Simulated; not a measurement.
The calculation used DFT PBE, scalar-relativistic, plane waves, PAW. Settings: cutoff 420 eV, Γ-centred meshes spaced at most about 0.3 Å⁻¹, and about 0.25 Å⁻¹ or finer for metals (2π included), Gaussian smearing. No spin polarisation.

All energies are static (0 K, no zero-point motion).

Compare these two cells of Ta4Br, each relaxed at this level.

A.

```
CELL_PARAMETERS angstrom
4.68292 0.00000 0.00000
0.00000 4.68292 0.00000
0.00000 0.00000 4.68292
ATOMIC_POSITIONS crystal
Ta 0.00000 0.50000 0.50000
Ta 0.50000 0.50000 0.00000
Ta 0.50000 0.00000 0.50000
Ta 0.00000 0.00000 0.00000
Br 0.50000 0.50000 0.50000
```

B.

```
CELL_PARAMETERS angstrom
4.98712 0.00000 0.00000
0.00000 4.98712 0.00000
0.00000 0.00000 4.98712
ATOMIC_POSITIONS crystal
Ta 0.50000 0.00000 0.00000
Ta 0.00000 0.50000 0.00000
Ta 0.00000 0.00000 0.50000
Ta 0.00000 0.00000 0.00000
Br 0.50000 0.50000 0.50000
```

Task: Which placement of the atoms is lower in energy, and by how much?

Result: A is lower, by 0.36 eV/atom. The two share one framework of sites and differ in which element sits where. A has space group Pm-3m (No. 221), 20.5 Å³/atom and no gap on its mesh; B has space group Pm-3m (No. 221), 24.8 Å³/atom and no gap. Counting Ta atoms around Br (those within 1.25 times the shortest such distance or 1.15 times the sum of covalent radii; a plus sign parts nearer from farther groups; the shortest distance is added where it is long for a bond), A has Br 6 and B has Br 12+8 from 3.5 Å. The denser one is the lower, and pressure would at first widen the difference. Even the lower one lies +1.47 eV/atom against the reference forms of the elements (uncorrected), so neither is stable at this level. In A, around Ta on a site of symmetry 4/mmm lie 2 Br at 2.34 Å and 12 Ta at 3.31 Å; Ta on a site of symmetry m-3m has 12 Ta at 3.31 Å; Br has 6 Ta at 2.34 Å. In B, Ta on a site of symmetry 4/mmm is surrounded by 2 Ta at 2.49 Å, 4 Br at 3.53 Å and 8 Ta at 3.53 Å; Ta on a site of symmetry m-3m is surrounded by 6 Ta at 2.49 Å; Br is surrounded by 12 Ta at 3.53 Å and 8 Ta at 4.32 Å. Both come from invented guesses. The lowest form computed isn't among them: it has space group I4/m (No. 87), 18.5 Å³/atom and lies 0.93 eV/atom below the best shown.

These runs have no spin–orbit coupling, which can matter for Ta. A magnetic state wasn't ruled out in cells without spin, among them Pm-3m at 20.5 Å³/atom, Pm-3m at 24.8 Å³/atom.
